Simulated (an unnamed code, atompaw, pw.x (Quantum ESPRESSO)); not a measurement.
Equation-of-state test of one PAW (atompaw) potential (Th (Z = 90))

| Item | Value |
| --- | --- |
| Element | thorium |
| Generator | atompaw 4.2.0.5 |
| Type | PAW |
| Functional | PBE |
| Relativity | scalar-relativistic |
| Frozen core | [Xe] 4f14 5d10 |
| Valence charge | 12 |
| Reference configuration | 5f0 6s2 6p6 6d3 7s1 7p0 |
| Partial waves | 6s (bound): rc 2.95 bohr; 7s (bound): rc 3.00 bohr; 6p (bound): rc 2.95 bohr; 7p (bound, empty): rc 3.00 bohr; 6d (bound): rc 2.60 bohr; 6d channel at 4.7 Ry: rc 2.60 bohr; 5f (bound, empty): rc 3.00 bohr; 5f channel at 0.2 Ry: rc 3.00 bohr |
| Local potential | ultrasoft scheme with l = 4 at 0.5 Ry, radius 2.00 bohr |
| Core correction | smooth core density matched at 2.65 bohr |
| Augmentation charge | sinc compensation charge, radius 2.90 bohr; PAW radius 3.00 bohr; waves and projectors: custom polynom vanderbiltortho |

Crystal test: fcc Th in pw.x 7.5, no spin, 11³ k-points, Fermi–Dirac smearing 0.01 Ry, cutoffs 40/400 Ry. The reference is all-electron LAPW (unnamed code) with the same functional, mesh and smearing; V0 and B0 come from Birch–Murnaghan fits to the pressures at five volumes. Errors are pseudo minus all-electron; Δ is the rms difference of the E(V) curves that follow from these fits, minima aligned, over ±6 % about the mean V0. Mesh and smearing are coarse, so the numbers serve the comparison and aren't converged zero-temperature values; the lattice is a test structure that the element need not adopt.

All-electron: a0 = 5.052 Å (V0 = 32.24 Å³/atom), B0 = 53.1 GPa.

Question: How far does the potential miss the all-electron equation of state?

Answer: mean pressure error (GPa): +0.04; a0 (Å): 5.053; a0 error (%): +0.03; B0 error (%): +0.4; Δ (meV/atom): 0.3. The logarithmic derivative shows an extra or strongly shifted pseudo pole above the reference energy (s near 0.80 Ry).

```json
{"V (Å³/atom)": "31.235", "P all-electron (GPa)": "1.76", "P pseudo (GPa)": "1.81"}
{"V (Å³/atom)": "32.057", "P all-electron (GPa)": "0.30", "P pseudo (GPa)": "0.35"}
{"V (Å³/atom)": "32.879", "P all-electron (GPa)": "-1.02", "P pseudo (GPa)": "-0.98"}
{"V (Å³/atom)": "33.701", "P all-electron (GPa)": "-2.21", "P pseudo (GPa)": "-2.18"}
{"V (Å³/atom)": "34.523", "P all-electron (GPa)": "-3.29", "P pseudo (GPa)": "-3.27"}
```

Question: At the middle volume, how do free energy and pressure move when the wave cutoff is lowered (ecutrho held at 400 Ry)?

Answer:

```
cutoff (Ry)  shift of F (meV/atom)  shift of P (GPa)
         18                   +7.8             -0.07
         24                   +3.0             -0.03
         32                   +0.9             -0.01
```

The run at the middle volume (56 k-points, 10 iterations) took about 46 s on one core of a shared host (Intel(R) Xeon(R) Platinum 8259CL CPU @ 2.50GHz, 96 threads, 755 GiB, load 46).
